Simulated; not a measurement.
Computed with DFT PBE, scalar-relativistic, plane waves, PAW. Cutoff 420 eV, Γ-centred meshes of about 0.25 Å⁻¹ or finer for metals and 0.3 Å⁻¹ for insulators (2π included), Gaussian smearing. Collinear spin where magnetic atoms keep a moment.

Temperature and zero-point effects are left out.

Two forms of Be₂RuS₄ were relaxed alike.

A. (no moments) Space group R-3m (No. 166), trigonal, a = 3.473 Å, c = 38.986 Å. Around Be lie 4 S at 2.09–2.20 Å and 3 Be at 2.56 Å; around Ru lie 6 S at 2.37 Å; around S on its first site lie 4 Be at 2.09–2.20 Å; S on its second site has 3 Ru at 2.37 Å.

B. (ferromagnetic moments up to 0.7 μB) Space group Cmmm (No. 65), orthorhombic, a = 6.662 Å, b = 9.634 Å, c = 3.259 Å. Be is surrounded by 6 S at 2.33–2.41 Å; around Ru lie 6 S at 2.36–2.37 Å; around S on a site of symmetry m2m lie 4 Be at 2.33 Å and 1 Ru at 2.37 Å; S on a site of symmetry 2mm is surrounded by 2 Ru at 2.36 Å and 2 Be at 2.41 Å.

Question: Which form is favoured at zero pressure, and by what margin per atom?

Answer: A is lower, by 0.31 eV/atom. A has space group R-3m (No. 166), 19.4 Å³/atom and no gap on its mesh; B has space group Cmmm (No. 65), 14.9 Å³/atom and no gap. Counting S atoms around Be and Ru (those within 1.25 times the shortest such distance or 1.15 times the sum of covalent radii, 1.27 where that leaves under three), A has Be 4, Ru 6 and B has Be 6, Ru 6. Their magnetic states differ too. Both come from trial cells of a structure search.

No dispersion correction is applied, so the spacing and binding between layers, chains or molecules are poorly described (R-3m), and this can change margins and order among such cells. The magnetic state reached may not be the lowest. With atoms moved at random, A came back. B had no clear such test and can be a saddle point. Some structure types and database cells were kept out of the candidates from the start, so a known form may be missing.

Of two of the runs behind this (PBE cell relaxation; inputs of 7 atoms), the shorter took 85 s of wall time and the longer 88 s, on one thread of AMD EPYC 9R45 (Zen 5). Launch command: `dft run input.yaml --threads 1 --pin off --max-ram 2560MiB --backend cpu --events-out ev --progress --plain --runs-dir out`. The hosts were shared with other jobs. The program was a development build.
